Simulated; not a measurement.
## Which state of VN comes out lowest in this cell?

VN is taken as an unrelaxed test cell, picked because its SCF is hard, 2 atoms in the cell.

```xyz
2
Lattice="0.0000 2.0700 2.0700 2.0700 0.0000 2.0700 2.0700 2.0700 0.0000" Properties=species:S:1:pos:R:3 pbc="T T T"
V     0.0000    0.0000    0.0000
N     2.0889    2.0752    2.1884
```

Numbers behind element symbols give the atom's place in this list.

Theory: DFT, PBE+U, norm-conserving potentials, plane waves, scalar-relativistic.

```json
{"Hubbard term (Dudarev form)": "U − J = 3 eV on V d", "Plane-wave cutoff": "1240 eV", "k-point mesh": "5×5×5 (Γ-centred)", "Occupations": "cold (Marzari–Vanderbilt) smearing, 0.1 eV"}
```

The total moment includes the space between the atomic spheres.

A static U favours moments and orbital order; the result depends on U and need not be the measured state. With one magnetic atom in the cell its copies can only be parallel; orders in a larger cell may lie lower.

The mesh is too coarse to rank close states of a metal with certainty: differences of some tens of meV/atom may change, at times in sign.

States within about 5 meV/atom are too close for this mesh, smearing and search to settle their order. Only collinear orders within this cell were tried; the true ground state may need a larger cell. No run without spin polarisation was made.

By default the program goes on after convergence only on a hint of a lower state. The standard search can try other orders and fillings too, with no guarantee of the lowest state. With a search on, the program may also reshape the start on open shells. Ends within 0.2 meV/atom and 0.1 μB count as one state.

Task: Which state comes out lowest among 3 converged runs with various starts and settings? Give the order and the site moments.

Result: Spin-polarised, site moments V1 1.45 μB, total 1.90 μB per cell. It was reached from: occupation matrices typed (V1 up 2.73 in mixed orbitals, V1 down 0.83 in mixed orbitals), occupations held until converged, default search for lower states [spin density started apart from these, at V1 1.00 μB]; occupation matrices typed (V1 up 2.73 in mixed orbitals, V1 down 0.83 in mixed orbitals), default search for lower states [spin density started apart from these, at V1 1.00 μB].

Task: A run starts from: standard search for lower states [V1 1.00 μB]. What does it converge to?

Result: It converges in 111 iterations to a state 2.0 meV/atom above the lowest: spin-polarised, site moments V1 1.45 μB, total 1.90 μB per cell (the moments match the lowest state's, so the two differ in another way, such as which orbitals are filled).

Cost: 3 timed runs behind this (PBE+U single point; inputs of 2 atoms) needed 17 s to 1.9 min of wall time each, on 2 threads (processor not recorded). The program was a development build.
